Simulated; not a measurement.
# BeF₂, a strained cell with displaced atoms

```
CELL_PARAMETERS angstrom
2.36944 3.94782 -0.00475
-2.30573 3.91104 -0.03445
0.03252 -0.02477 5.29542
ATOMIC_POSITIONS crystal
F 0.42284 0.85778 0.18775
F 0.73942 0.41133 0.53534
F 0.85488 0.73075 0.86808
F 0.27662 0.13895 0.79555
F 0.14916 0.58026 0.45423
F 0.58571 0.27846 0.11672
Be 0.42887 0.53165 0.33866
Be 0.00023 0.46098 0.66092
Be 0.54976 0.99257 0.98827
```

Method: PBE, no spin polarisation; PAW, plane waves to 420 eV, 5×5×4 (shifted by 0.5, 0.5, 0 steps) mesh, fermi-dirac occupations (width 0.1 eV), atoms fixed.

Problem. What is the band gap?

Solution. The gap on the k mesh is 8.27 eV; the mesh may miss the band edges, so the true gap of this level can be smaller.

Problem. Is it stable against the elements?

Solution. -3.15 eV an atom against the elements' usual phases (free molecules for gases, crystals otherwise, with no correction for O₂ or N₂), so it is bound against them; other compounds may still compete. Relaxing would lower it.

Problem. How is the charge shared?

Solution. Bader charges in e: Be +1.77, F -0.88. In the mean Be gives up most and F takes most.

Problem. What is the character of the valence top and the conduction bottom?

Solution. Within 0.7 eV of the edges, the states project mainly on F p (99 %) below the gap and on Be s (71 %) and F s (18 %) above it.

Origin: a strained cell with displaced atoms, so it need not be a known compound. Caveats: an odd or shifted mesh can miss the band edges, so this level's true gap may be smaller; atoms or cell far from equilibrium.

Run time: the run behind this (9 atoms in its input) took 45 s on 2 threads (processor not recorded). The program was a development build.
